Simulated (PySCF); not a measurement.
C2OH4, in a box:

```
C O H
1.0
    12.00000    0.00000    0.00000
     0.00000   11.00000    0.00000
     0.00000    0.00000   12.00000
C O H
2 1 4
Cartesian
  5.3196 5.0494 5.7185
  6.5741 5.4864 6.3192
  5.5842 6.4228 5.9359
  5.3049 4.7375 4.6773
  4.5457 4.6192 6.3491
  6.7211 5.3771 7.3907
  7.4803 5.4954 5.7189
```

Base run:

* Program: PySCF 2.14.0
* Functional: revTPSS
* Dispersion: D4
* Potentials or basis: def2-svp (all-electron)
* k mesh: 1 × 1 × 1
* Occupations: fixed
* Spin: no spin polarisation

Its results: gap between the frontier levels 7.96 eV.

After a change of settings the same cell gave: gap between the frontier levels 12.33 eV. Which change was it?
A. functional from revTPSS to CAM-B3LYP
B. functional from revTPSS to OLYP; dispersion from D4 to none
C. functional from revTPSS to M06-2X; dispersion from D4 to none

A.

CAM-B3LYP gives the wider gap, since exact exchange removes part of the self-interaction.

Caveats: this is a molecule in a periodic box at the Γ point, so its band gap is the HOMO-LUMO gap; the basis of atomic orbitals isn't converged, which shifts pressures, moduli and gaps.

Runs at the PBE level aren't shown here.

Time and hardware: 4 timed runs behind this (inputs of 7 atoms) took 17 to 84 s of wall time each, on 2 threads of Intel Xeon at 2.5 GHz (Skylake/Cascade Lake). The hosts were shared with other jobs, which can slow a run.
